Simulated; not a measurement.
The elements of this relaxed trial crystal are hidden behind letters.

```
lattice vectors (Å)
   3.5128    0.0000    0.0000
  -1.7564    3.0422    0.0000
   0.0000    0.0000    8.3961
fractional positions
X 0.0000 0.0000 0.5000
Z 0.3333 0.6667 0.1563
Z 0.6667 0.3333 0.8437
Q 0.0000 0.0000 0.2339
Q 0.6667 0.3333 0.5921
Q 0.3333 0.6667 0.9203
Q 0.3333 0.6667 0.4079
Q 0.0000 0.0000 0.7661
Q 0.6667 0.3333 0.0797
```

These are results of an electronic-structure code, DFT PBE, scalar-relativistic, plane waves, PAW, not measurements. The final run on the 9-atom cell used 420 eV, a Γ-centred 12×12×4 mesh, 0.02 eV smearing and no spin polarisation.

```
Space group                                : P-3m1 (No. 164)
Conventional cell                          : a = 3.513 Å, c = 8.396 Å
Volume per atom                            : 9.97 Å³
Density                                    : 6.85 g/cm³
Formation energy                           : −2.937 eV/atom
Gap on the 12×12×4 mesh of the 9-atom cell : 1.53 eV
```

Energies are uncorrected and count from the elements' standard states at the same level.

Task: X is a d-block element of period 6, Z is a d-block element of period 4 and Q is a p-block element of period 2. Which elements are they?

Result: X = Hf, Z = Ti, Q = O, so the formula is HfTi2O6. Density times volume gives a mean mass of 6.85 × 9.97/1.6605 = 41.1 u per atom, and this set has 41.1 u. Hf is surrounded by 8 O at 2.17–2.23 Å, 6 Hf at 3.51 Å and 6 Ti at 3.53 Å; Ti is surrounded by 1 O at 1.98 Å, 7 O at 2.11–2.13 Å, 9 Ti at 3.32–3.51 Å and 3 Hf at 3.53 Å; around O on its first site lie 3 Ti at 2.13 Å, 1 Hf at 2.23 Å and 6 O at 2.41–2.50 Å; 2 more sites not described. Other sets within the hints have nearly the same mass, so mass alone doesn't settle it; this one was computed.

These runs have no spin–orbit coupling, which can matter for Hf. Kohn–Sham gaps at this level usually fall short of measured ones. Symmetry constrained the relaxation, so the result can be a saddle point.

Wall time of the runs with 9 atoms in the input, where recorded: PBE single point, 27 s; PBE cell relaxation (2 runs), 43 s to 2.3 min each. They ran on one thread of Intel Xeon Platinum 8259CL (Skylake/Cascade Lake). Launch command: `dft run input.yaml --threads 1 --pin off --max-ram 2560MiB --backend cpu --events-out ev --progress --plain --runs-dir out`. This isn't a like-for-like benchmark. The hosts were shared, so the times are rough. The program was a development build.
